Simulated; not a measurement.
**CeZn$_{3}$: relaxation**

The command:

```bash
dft run input.yaml --threads 2 --pin off --max-ram 3584MiB --backend cpu --events-out ev --progress --plain --runs-dir out
```

Input:

```yaml
crystal:
  lattice:
    - [4.14735, 0.0, 0.0]
    - [0.0, 4.14735, 0.0]
    - [0.0, 0.0, 4.14735]
  atoms:
    - { symbol: Ce, position: [0.0, 0.0, 0.0] }
    - { symbol: Zn, position: [0.0, 0.5, 0.5] }
    - { symbol: Zn, position: [0.5, 0.0, 0.5] }
    - { symbol: Zn, position: [0.5, 0.5, 0.0] }
kpoints:
  mp_grid: { grid: [6, 6, 6], shift: [0, 0, 0] }
magnetization:
  spin_polarized: false
scf:
  occupations: { method: fermi_dirac, width: 0.013 }
  lower_state_search: "off"
hamiltonian:
  pseudopotentials: { kind: paw }
  xc: pbe
basis:
  ecutwfc: 420
  fft_grid_basis: typed
relax:
  max_steps: 40
  cell: { p_target: 0.0 }
  f_tol: 0.03
output:
  forces: true
  stress: true
  eigenvalues: true
  bader: true
  populations: true
  elf: true
  write_potential: true
  volumetric_format: npy
  dos:
    e_range: [-12, 8]
    de: 0.05
    projected: { site_lists: { Ce: [Ce], Zn: [Zn] } }
checkpoint:
  read: saved_state
```

Origin of the cell: a known structure type with other elements, at an estimated volume, so it need not be a known compound.

The saved state is a converged single point of the same cell.

Steps («new basis» is an SCF on plane waves selected anew at the same cell):

```tsv
step	ΔF (meV/atom)	max force component (eV/Å)	P (GPa)	volume (Å³)	SCF iterations	step was
1	0.0	0.000	12.20	71.34	7	accepted
2	-95.1	0.000	0.49	82.29	9	accepted
3	-95.3	0.000	0.11	82.81	6	accepted
4	-95.3	0.000	0.00	82.97	6	accepted
5	-96.4	0.000	0.02	82.97	8	new basis
```

Step 1, with forces in eV/Å:

```xyz
4
Lattice="4.147 0.000 0.000 0.000 4.147 0.000 0.000 0.000 4.147" Properties=species:S:1:pos:R:3:forces:R:3 pbc="T T T" step=1
Ce    0.000    0.000    0.000    0.000    0.000    0.000
Zn    0.000    2.074    2.074    0.000    0.000    0.000
Zn    2.074    0.000    2.074    0.000    0.000    0.000
Zn    2.074    2.074    0.000    0.000    0.000    0.000
```

Step 2, with forces in eV/Å:

```xyz
4
Lattice="4.350 0.000 0.000 0.000 4.350 0.000 0.000 0.000 4.350" Properties=species:S:1:pos:R:3:forces:R:3 pbc="T T T" step=2
Ce    0.000    0.000    0.000    0.000    0.000    0.000
Zn    0.000    2.175    2.175    0.000    0.000    0.000
Zn    2.175    0.000    2.175    0.000    0.000    0.000
Zn    2.175    2.175    0.000    0.000    0.000    0.000
```

Step 3, with forces in eV/Å:

```xyz
4
Lattice="4.359 0.000 0.000 0.000 4.359 0.000 0.000 0.000 4.359" Properties=species:S:1:pos:R:3:forces:R:3 pbc="T T T" step=3
Ce    0.000    0.000    0.000    0.000    0.000    0.000
Zn    0.000    2.179    2.179    0.000    0.000    0.000
Zn    2.179    0.000    2.179    0.000    0.000    0.000
Zn    2.179    2.179    0.000    0.000    0.000    0.000
```

Step 5, with forces in eV/Å:

```xyz
4
Lattice="4.362 0.000 0.000 0.000 4.362 0.000 0.000 0.000 4.362" Properties=species:S:1:pos:R:3:forces:R:3 pbc="T T T" step=5
Ce    0.000    0.000    0.000    0.000    0.000    0.000
Zn    0.000    2.181    2.181    0.000    0.000    0.000
Zn    2.181    0.000    2.181    0.000    0.000    0.000
Zn    2.181    2.181    0.000    0.000    0.000    0.000
```

```yaml
Free_energy_lowered_by: 96.4 meV/atom
Volume_change: 16.31 %
Final_pressure: 0.02 GPa
Relaxation_steps_listed: 5
Gap_on_the_mesh: none (metal)
```

Caveats: f shells without a U or exact exchange are poorly placed; no spin polarisation, so a magnetic state may lie lower; no spin-orbit coupling, though heavy elements are present; the relaxation held the start's symmetry, so the end may be a saddle point.

It ran for 18 s on 2 threads of Arm Neoverse V1 (shared host), peak memory 0.41 GiB, from a saved density.
